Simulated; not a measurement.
CsCl: relaxation of cell and atoms

Level of theory: DFT, PBE, PAW with the program's default frozen-core files, scalar-relativistic.

Command: `dft run input.yaml --threads 1 --pin off --max-ram 2048MiB --backend cpu --events-out ev --progress --plain --runs-dir out` The run took about 54 s on 1 thread of a shared machine.

```yaml
crystal:
  lattice:
    - [0.0, 3.0564537289, 3.0564537289]
    - [3.0564537289, 0.0, 3.0564537289]
    - [3.0564537289, 3.0564537289, 0.0]
  atoms:
    - { symbol: Cs, position: [0.0, 0.0, 0.0] }
    - { symbol: Cl, position: [0.5, 0.5, 0.5] }
kpoints:
  mp_grid: { grid: [12, 12, 12] }
scf:
  occupations: { method: fermi_dirac, width: 0.05 }
hamiltonian:
  xc: pbe
  pseudopotentials: { kind: paw }
output:
  forces: true
  stress: true
relax:
  f_tol: 0.005
  max_steps: 80
  cell: {}
```

Spin–orbit coupling is left out, though it moves levels of the heavy atoms by tenths of an eV or more.

The cell is built from the rocksalt type as a first guess.

The cutoff is 420 eV; energies and pressures of the walk include the program's estimate of the Pulay term.

Each frame lists the cell vectors (Å), then Cartesian positions (Å); symmetry keeps all forces zero. Free energies count from the first step, -6753.1822 eV.

The walk took 9 evaluations in all; steps that aren't listed are left out.

Step 1: E = 0.0 meV, P = 16.60 GPa

```
cell 0.0000 3.0565 3.0565 3.0565 0.0000 3.0565 3.0565 3.0565 0.0000
Cs    0.0000    0.0000    0.0000
Cl    3.0565    3.0565    3.0565
```

Step 2: E = -638.9 meV, P = 7.76 GPa

```
cell 0.0000 3.2055 3.2055 3.2055 0.0000 3.2055 3.2055 3.2055 0.0000
Cs    0.0000    0.0000    0.0000
Cl    3.2055    3.2055    3.2055
```

Step 3:

```
cell 0.0000 3.3545 3.3545 3.3545 0.0000 3.3545 3.3545 3.3545 0.0000
Cs    0.0000    0.0000    0.0000
Cl    3.3545    3.3545    3.3545
```

Step 4: E = -1025.0 meV, P = 0.91 GPa

```
cell 0.0000 3.4582 3.4582 3.4582 0.0000 3.4582 3.4582 3.4582 0.0000
Cs    0.0000    0.0000    0.0000
Cl    3.4582    3.4582    3.4582
```

Step 5: E = -1037.5 meV, P = 0.19 GPa

```
cell 0.0000 3.5097 3.5097 3.5097 0.0000 3.5097 3.5097 3.5097 0.0000
Cs    0.0000    0.0000    0.0000
Cl    3.5097    3.5097    3.5097
```

Step 6: E = -1038.2 meV, P = 0.01 GPa

```
cell 0.0000 3.5247 3.5247 3.5247 0.0000 3.5247 3.5247 3.5247 0.0000
Cs    0.0000    0.0000    0.0000
Cl    3.5247    3.5247    3.5247
```

Step 7: E = -1046.6 meV, P = 0.15 GPa (the cell of the step before, solved again on a basis chosen afresh, hence the jump)

(1) Give the energy, pressure of step 3.

(2) How does the relaxation end?

## Answers

(1) E = -942.6 meV, P = 2.91 GPa
```
Cs    0.0000    0.0000    0.0000
Cl    3.3545    3.3545    3.3545
```

(2) It converges, with a = 7.074 Å, b = 7.074 Å, c = 7.074 Å, α = 90.00°, β = 90.00°, γ = 90.00° (conventional cell, space group Fm-3m). The last solve (on a basis chosen afresh for the final cell, so its energy is not quite comparable) gives E = -1047.1 meV, P = 0.02 GPa:
```
cell 0.0000 3.5369 3.5369 3.5369 0.0000 3.5369 3.5369 3.5369 0.0000
Cs    0.0000    0.0000    0.0000
Cl    3.5369    3.5369    3.5369
```
